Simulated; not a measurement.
Method: DFT PBE, scalar-relativistic, plane waves, PAW. Settings: cutoff 420 eV, Γ-centred meshes spaced at most about 0.3 Å⁻¹, and about 0.25 Å⁻¹ or finer for metals (2π included), Gaussian smearing. No spin polarisation.

Each guess is relaxed in cell and atoms at zero pressure, on a coarse mesh first where it starts far from rest and then on a converged one. The steps can't lower the symmetry of the start, but it can rise. Energies are static (0 K, no zero-point motion).

Two unrelaxed guesses for TlO₂:

A.

```
CELL_PARAMETERS angstrom
0.00000 3.15162 3.15162
3.15162 0.00000 3.15162
3.15162 3.15162 0.00000
ATOMIC_POSITIONS crystal
Tl 0.75000 0.75000 0.75000
O 0.50000 0.50000 0.50000
O 0.25000 0.25000 0.25000
```

B.

```
CELL_PARAMETERS angstrom
4.33563 0.00000 0.00000
-2.16781 3.75477 0.00000
0.00000 0.00000 3.03228
ATOMIC_POSITIONS crystal
Tl 0.00000 0.00000 0.00000
O 0.33333 0.66667 0.42000
O 0.66667 0.33333 0.58000
```

Question: Do they relax into the same structure? If not, which is lower?

Answer: No. B ends lower, by 0.46 eV/atom. A: F-43m at 20.9 Å³/atom → F-43m at 13.6 Å³/atom; B: P-3m1 at 16.5 Å³/atom → P-3m1 at 14.2 Å³/atom. Counting O atoms around Tl (those within 1.25 times the shortest such distance or 1.15 times the sum of covalent radii; a plus sign parts nearer from farther groups), the end of A has Tl 4+6 and the end of B has Tl 6. End of A. Conventional cell: a = 5.468 Å. Around Tl lie 4 O at 2.37 Å and 6 O at 2.73 Å; O on its first site has 4 Tl at 2.37 Å and 4 O at 2.37 Å; around O on its second site lie 4 O at 2.37 Å and 6 Tl at 2.73 Å. End of B. Conventional cell: a = 3.504 Å, c = 4.004 Å. Tl is surrounded by 6 O at 2.28 Å; O has 3 Tl at 2.28 Å.

Ends held by symmetry can be saddle points. Neither end is the lowest form computed: that has space group Pmmm (No. 47) and lies 96 meV/atom below the better end. No dispersion correction is applied, so the spacing and binding between layers, chains or molecules are poorly described (P-3m1), and this can change margins and order among such cells. Spin–orbit coupling, which can matter for Tl, is left out. In P-3m1, F-43m an odd number of electrons in the primitive cell allows no gap without spin; a larger cell or a magnetic state could open one. A magnetic state wasn't ruled out in cells without spin, among them P-3m1, F-43m. Some candidate types were left out of the draw beforehand, so a known form may be missing.
